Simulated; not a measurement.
## TaC: computed DOS

```yaml
crystal:
  lattice:
    - [3.72531, 0.00000, 0.00000]
    - [-1.86266, 3.22621, 0.00000]
    - [0.00000, 0.00000, 4.39142]
  atoms:
    - { symbol: Ta, position: [0.33333, 0.66667, 0.93800] }
    - { symbol: Ta, position: [0.66667, 0.33333, 0.43800] }
    - { symbol: C, position: [0.33333, 0.66667, 0.43800] }
    - { symbol: C, position: [0.66667, 0.33333, 0.93800] }
```

Conventional cell: a = 3.725 Å, b = 3.725 Å, c = 4.391 Å, α = 90.00°, β = 90.00°, γ = 120.00°. Ta (atom 1) has 5 C at 2.15 to 2.20 Å as nearest neighbours. Around C (atom 3) lie 5 Ta at 2.15 to 2.20 Å.

The structure comes from a relaxation in the same program, started in the wurtzite type, and has space group P6_3/mmc. Whether it is a known phase or the ground state wasn't checked. The relaxation left the symmetry of that type.

No spin–orbit coupling, which matters for the heavy atoms here.

Level of theory: DFT, PBE, all-electron LAPW, scalar-relativistic.

The runs use a Γ-centred 11×11×6 k mesh, Fermi–Dirac smearing of 0.03 eV, basis error target 0.5 meV/atom, no spin polarisation.

Q: Which of the resolved shells contributes most within 0.3 eV of the Fermi level?

A: Ta 5d, with 82 % of all states there; C 2p follows with 12 %.

Q: Where is the centre of the filled Ta 5d states between -14 eV and the top of the filled states?

A: -4.59 eV from the Fermi level.

Q: Tabulate the density of states.

A: States per eV and cell, averaged over 0.4 eV, from -5.8 to 3.6 eV, with energies (bin centres) from the Fermi level; empty bins are left out. The partial columns, the largest 4 alone, are projections on Löwdin-orthogonalised atomic shells (those that the program's projection atoms carry: the occupied ones and, for some elements, an empty d or f shell; other empty shells have no column), summed over atoms of an element. Weights on diffuse s and p shells depend on that basis and aren't pure angular character.
```json
{"E (eV)": "-5.7", "total": "2.37", "Ta 5d": "0.90", "C 2p": "1.17", "Ta 6s": "0.19", "C 2s": "0.06"}
{"E (eV)": "-5.3", "total": "1.60", "Ta 5d": "0.66", "C 2p": "0.78", "Ta 6s": "0.09", "C 2s": "0.03"}
{"E (eV)": "-4.9", "total": "2.24", "Ta 5d": "0.99", "C 2p": "1.12", "Ta 6s": "0.07", "C 2s": "0.02"}
{"E (eV)": "-4.5", "total": "4.69", "Ta 5d": "2.04", "C 2p": "2.45", "Ta 6s": "0.05", "C 2s": "0.05"}
{"E (eV)": "-4.1", "total": "4.80", "Ta 5d": "1.97", "C 2p": "2.64", "Ta 6s": "0.03", "C 2s": "0.05"}
{"E (eV)": "-3.7", "total": "5.76", "Ta 5d": "2.30", "C 2p": "3.23", "Ta 6s": "0.04", "C 2s": "0.03"}
{"E (eV)": "-3.3", "total": "2.83", "Ta 5d": "1.18", "C 2p": "1.55", "Ta 6s": "0.02", "C 2s": "0.01"}
{"E (eV)": "-2.9", "total": "0.83", "Ta 5d": "0.50", "C 2p": "0.31", "Ta 6s": "0.00", "C 2s": "0.00"}
{"E (eV)": "-2.5", "total": "0.34", "Ta 5d": "0.22", "C 2p": "0.11", "Ta 6s": "0.00", "C 2s": "0.00"}
{"E (eV)": "-2.1", "total": "0.28", "Ta 5d": "0.18", "C 2p": "0.10", "Ta 6s": "0.00", "C 2s": "0.00"}
{"E (eV)": "-1.7", "total": "0.56", "Ta 5d": "0.39", "C 2p": "0.16", "Ta 6s": "0.00", "C 2s": "0.00"}
{"E (eV)": "-1.3", "total": "0.93", "Ta 5d": "0.72", "C 2p": "0.20", "Ta 6s": "0.00", "C 2s": "0.00"}
{"E (eV)": "-0.9", "total": "1.12", "Ta 5d": "0.87", "C 2p": "0.22", "Ta 6s": "0.00", "C 2s": "0.00"}
{"E (eV)": "-0.5", "total": "1.20", "Ta 5d": "0.96", "C 2p": "0.19", "Ta 6s": "0.01", "C 2s": "0.01"}
{"E (eV)": "-0.1", "total": "1.68", "Ta 5d": "1.39", "C 2p": "0.21", "Ta 6s": "0.02", "C 2s": "0.01"}
{"E (eV)": "0.3", "total": "1.93", "Ta 5d": "1.57", "C 2p": "0.24", "Ta 6s": "0.04", "C 2s": "0.02"}
{"E (eV)": "0.7", "total": "1.34", "Ta 5d": "1.06", "C 2p": "0.17", "Ta 6s": "0.04", "C 2s": "0.01"}
{"E (eV)": "1.1", "total": "1.29", "Ta 5d": "0.93", "C 2p": "0.20", "Ta 6s": "0.07", "C 2s": "0.02"}
{"E (eV)": "1.5", "total": "1.84", "Ta 5d": "1.29", "C 2p": "0.33", "Ta 6s": "0.08", "C 2s": "0.04"}
{"E (eV)": "1.9", "total": "1.97", "Ta 5d": "1.43", "C 2p": "0.32", "Ta 6s": "0.06", "C 2s": "0.05"}
{"E (eV)": "2.3", "total": "3.15", "Ta 5d": "2.33", "C 2p": "0.40", "Ta 6s": "0.15", "C 2s": "0.11"}
{"E (eV)": "2.7", "total": "2.48", "Ta 5d": "1.85", "C 2p": "0.31", "Ta 6s": "0.10", "C 2s": "0.08"}
{"E (eV)": "3.1", "total": "2.85", "Ta 5d": "2.24", "C 2p": "0.32", "Ta 6s": "0.08", "C 2s": "0.08"}
{"E (eV)": "3.5", "total": "2.69", "Ta 5d": "1.91", "C 2p": "0.45", "Ta 6s": "0.09", "C 2s": "0.10"}
```

Run time: the run behind this (4 atoms in its input) took 1.9 min on one thread (processor not recorded). The program was a development build.
